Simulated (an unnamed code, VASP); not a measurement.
**One calculation of EuS, two programs**

The input INCAR:

```
PREC = Accurate ; ENCUT = 600
EDIFF = 1E-6 ; ISMEAR = -1
SIGMA = 0.05 ; LREAL = False
LASPH = True ; NELM = 120
ALGO = Normal ; ISIF = 3
LWAVE = False ; LCHARG = False
ISPIN = 2 ; MAGMOM = 7 0
LORBIT = 11 ; LMAXMIX = 6
GGA = PE ; IBRION = 2
NSW = 60 ; EDIFFG = -0.005
```

Contents of KPOINTS:

```
Automatic mesh
0
Gamma
  5 5 5
```

File POSCAR:

```
EuS
1.0
    0.0000000000      3.2996728900      3.2996728900
    3.2996728900      0.0000000000      3.2996728900
    3.2996728900      3.2996728900      0.0000000000
Eu S
1 1
Direct
    0.0000000000      0.0000000000      0.0000000000
    0.2500000000      0.2500000000      0.2500000000
```

The input input.yaml:

```yaml
crystal:
  lattice:
    - [0.0, 3.29967289, 3.29967289]
    - [3.29967289, 0.0, 3.29967289]
    - [3.29967289, 3.29967289, 0.0]
  atoms:
    - { symbol: Eu, position: [0.0, 0.0, 0.0], spin: 7.0 }
    - { symbol: S, position: [0.25, 0.25, 0.25] }
hamiltonian:
  xc: pbe
  pseudopotentials: { kind: paw }
magnetization:
  spin_polarized: true
kpoints:
  mp_grid: { grid: [5, 5, 5] }
scf:
  occupations: { method: fermi_dirac, width: 0.05 }
output:
  forces: true
  stress: true
  eigenvalues: true
relax:
  f_tol: 0.01
  max_steps: 40
  cell: { stress_tol: 0.05 }
```

Measurements of this composition are mostly on another form, of space group No. 225.

Alike in both runs: task relaxation of cell and atoms; functional PBE; k mesh 5 × 5 × 5; occupations fermi-dirac, width 0.05 eV; collinear spin, ferromagnetic start.

|  | VASP | unnamed code |
| --- | --- | --- |
| version | VASP 6.6.1 | unnamed code |
| potentials or method | VASP PAW PBE potentials, release 64 (Eu, S) | unnamed-code PAW |
| plane-wave cutoff (eV) | 600 | 420 |
| valence electrons in the cell | 23 | 23 |

```csv
,VASP,unnamed code,unnamed code less VASP
"gap on the k mesh at the Fermi level, each at its own relaxed structure (eV)",0.36,0.38,+0.020
net moment per atom (μB),3.50,3.50,0.000
size of the moment on the site where the two differ most (μB),6.61,6.74,+0.140
relaxed volume (Å³/atom),34.19,34.43,+0.242
relaxed cell length with the largest relative difference (Å),4.590,4.601,+0.0108
energy change over the relaxation (meV/atom),-8,-7,+1.8
```

Site moments also hang on the region over which each program counts them.

Caveats: spin-orbit coupling is left out, which moves the levels of the heavy elements; a cell with one magnetic atom can't hold antiferromagnetic order, which such compounds often take; without U or exact exchange the f levels are misplaced, which can close gaps and shift moments and volumes; an odd mesh through Γ misses points on the zone boundary, where band edges often lie (VASP); the plane-wave basis is chosen anew once the cell has moved, so the energies of steps on either side of that aren't comparable (unnamed code). The state reached can hang on the start; a lower one may exist.

Cost of the runs:

|  | VASP | unnamed code |
| --- | --- | --- |
| wall time | not given | 21 s |
| run on | 1 core | 2 threads |
| processor | Intel Xeon Platinum 8488C (Sapphire Rapids) | Intel Xeon Platinum 8259CL (Skylake/Cascade Lake) |
| launch command | `mpirun -np 1 vasp_std > vasp.out` | `dft run input.yaml --threads 2 --pin off --max-ram 5632MiB --backend cpu --events-out ev --progress --plain --runs-dir out` |

Each time is that of a single run on a host shared with other jobs, which can slow it. The unnamed code's time covers its whole relaxation, of 4 steps. The unnamed code was a development build. These times show the scale of the cost.
